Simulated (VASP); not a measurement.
A run of VASP 6.6.1 is set up as follows.

POSCAR

```
TiSi
1.0
    6.5348700000      0.0000000000      0.0000000000
    0.0000000000      3.6468900000      0.0000000000
    0.0000000000      0.0000000000      5.0082300000
Ti Si
4 4
Direct
    0.3239790000      0.7500000000      0.3712860000
    0.6760210000      0.2500000000      0.6287140000
    0.1760210000      0.2500000000      0.8712860000
    0.8239790000      0.7500000000      0.1287140000
    0.4558990000      0.7500000000      0.8542210000
    0.5441010000      0.2500000000      0.1457790000
    0.9558990000      0.7500000000      0.6457790000
    0.0441010000      0.2500000000      0.3542210000
```

INCAR.step1

```
SYSTEM = TiSi
  ALGO = Normal
  EDIFF = 1E-8
  EDIFFG = -0.002
  ENCUT = 520
  GGA = PE
  IBRION = 2
  ISIF = 3
  ISMEAR = 0
  KPAR = 8
  LASPH = .True.
  LCHARG = .False.
  LREAL = .False.
  LWAVE = .False.
  NELM = 60
  NSW = 40
  PREC = Accurate
  SIGMA = 0.1
```

File INCAR.step2:

```
SYSTEM = TiSi
  ALGO = Normal
  EDIFF = 1E-8
  ENCUT = 520
  GGA = PE
  IBRION = 6
  ISIF = 3
  ISMEAR = 0
  KPAR = 8
  LASPH = .True.
  LCHARG = .False.
  LREAL = .False.
  LWAVE = .False.
  NELM = 60
  NFREE = 2
  NSW = 1
  POTIM = 0.015
  PREC = Accurate
  SIGMA = 0.1
```

KPOINTS

```
k-points
0
Gamma
  4 6 4
  0 0 0
```

Potentials or basis: VASP PAW PBE potentials, release 64 (Ti_sv, Si).

Launch:

```bash
$ cat potpaw_PBE.64/Ti_sv/POTCAR potpaw_PBE.64/Si/POTCAR > POTCAR
$ cp INCAR.step1 INCAR
$ mpirun -np 8 vasp_std > vasp.out
$ cp CONTCAR POSCAR
$ cp INCAR.step2 INCAR
$ mpirun -np 8 vasp_std > vasp.out
```

Task: What does it give for the Voigt bulk modulus?

Result: 146 GPa.

Task: Estimate the highest phonon frequency at Γ, LO-TO splitting left out.

Result: 451 cm⁻¹.

The path:
```tsv
step	energy change (eV)	largest force (eV/Å)	pressure (GPa)	volume (Å³)
1	0.0000	0.0260	-0.02	119.36
2	-0.0003	0.0137	0.03	119.33
3	-0.0004	0.0091	0.06	119.31
4	-0.0004	0.0037	-0.06	119.41
5	-0.0004	0.0047	-0.02	119.38
6	-0.0004	0.0027	0.00	119.36
7	-0.0004	0.0029	0.01	119.35
8	-0.0004	0.0018	0.00	119.36
```

Run time: the PBE elastic-constant run behind this (8 atoms in its input) took 8.1 min on 8 MPI ranks of AMD EPYC 9R45 (Zen 5). The host was shared, so the time is rough.
